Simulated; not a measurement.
# A single-point run on GePd

One self-consistent run on GePd (a known structure type filled with other elements, at an estimated volume), nothing relaxed, to see gap or metal, charges, bonding, and the stress on the cell.

Computed, not measured: unnamed code, DFT, PBE, spin-orbit coupling, plane waves, PAW.

**1. The system as given**

Symmetry: P2_1/c, No. 14, monoclinic system. Conventional cell: a = 4.741 Å, b = 4.720 Å, c = 5.719 Å, α = 90.00°, β = 115.92°, γ = 90.00°. Pd (site symmetry 1) is surrounded by 5 Ge at 2.37 to 2.64 Å. Ge (site symmetry 1) has 5 Pd at 2.37 to 2.64 Å as nearest neighbours.

Symmetry-reduced, conventional setting; the input below types the cell that was run:

```cif
data_structure
_symmetry_space_group_name_H-M 'P2_1/c'
_symmetry_Int_Tables_number 14
_cell_length_a 4.7406
_cell_length_b 4.7199
_cell_length_c 5.7191
_cell_angle_alpha 90.000
_cell_angle_beta 115.920
_cell_angle_gamma 90.000
_cell_volume 115.09
loop_
_atom_site_label
_atom_site_type_symbol
_atom_site_symmetry_multiplicity
_atom_site_Wyckoff_symbol
_atom_site_fract_x
_atom_site_fract_y
_atom_site_fract_z
_atom_site_occupancy
Pd1 Pd 4 e 0.30060 0.85010 0.10060 1
Ge1 Ge 4 e 0.80300 0.86200 0.60600 1
```

The run starts from a saved solution of this cell (checkpoint.read), perhaps found on another mesh. In it: no atom with a moment over 0.3 μB.

**2. The calculation**

Input file input.yaml:

```yaml
crystal:
  lattice:
    - [4.740571, 0.0, 0.0]
    - [0.0, 4.719905, 0.0]
    - [2.240674, 0.0, 5.143757]
  atoms:
    - { symbol: Pd, position: [0.2, 0.8501, 0.1006] }
    - { symbol: Pd, position: [0.3, 0.3501, 0.3994] }
    - { symbol: Pd, position: [0.8, 0.1499, 0.8994] }
    - { symbol: Pd, position: [0.7, 0.6499, 0.6006] }
    - { symbol: Ge, position: [0.197, 0.862, 0.606] }
    - { symbol: Ge, position: [0.303, 0.362, 0.894] }
    - { symbol: Ge, position: [0.803, 0.138, 0.394] }
    - { symbol: Ge, position: [0.697, 0.638, 0.106] }
  symmetry: { tolerance: 0.0003 }
kpoints:
  mp_grid: { grid: [4, 4, 4], shift: [0, 0, 0] }
  band_path:
    path:
      - [0.0, 0.0, 0.0]
      - [0.0, 0.5, 0.0]
      - [0.0, 0.5, 0.5]
      - [0.0, 0.0, 0.5]
      - [0.0, 0.0, 0.0]
      - [-0.5, 0.0, 0.0]
      - [-0.5, 0.5, 0.0]
      - [0.0, 0.5, 0.0]
      - [-0.5, 0.5, -0.5]
    npoints: 6
magnetization:
  noncollinear: true
  spin_orbit: true
scf:
  occupations: { method: fermi_dirac }
  lower_state_search: "off"
  max_iter: 200
hamiltonian:
  pseudopotentials: { kind: paw_fr }
  xc: pbe
basis:
  ecutwfc: 420
  fft_grid_basis: typed
output:
  forces: true
  stress: true
  eigenvalues: true
  bader: true
  populations: true
  elf: true
  write_potential: true
  volumetric_format: npy
  dos:
    e_range: [-12, 8]
    de: 0.05
    projected: { site_lists: { Ge: [Ge], Pd: [Pd] } }
    method: { smearing: { sigma: 0.1, scheme: gaussian } }
checkpoint:
  read: saved_state
```

What does the calculation give? Wanted: largest force; pressure; character; Bader charges; moments.

**Answer**, as computed:

| quantity | value |
| --- | --- |
| largest force | 1.498 eV/Å on Ge |
| pressure | 22.6 GPa |
| formation energy (elements from separate runs) | -0.17 eV/atom |
| character | metal |
| density of states, mean within 0.25 eV of the Fermi level | 3.7 per eV per cell |
| Bader charges | Pd -0.38, Ge +0.38 e |
| moments | none |

The cell is metallic; within 0.25 eV of the Fermi level the density of states averages 3.7 per eV per cell, mostly Ge p (46 %), Pd d (34 %) and Ge s (15 %). Ge feels the largest force, 1.50 eV/Å, so the positions are not relaxed. No moment forms. No starting moment was given, so this is set by the input, not found. Set against separate runs on the elements (Pd fcc, Ge diamond), it forms at -0.17 eV per atom, so it holds against falling apart into elements.

Limits of this run: the k mesh is coarse for a cell without a gap.

The run behind this (8 atoms in its input) took 2.1 min of wall time on 4 threads (processor not recorded). The program was a development build.
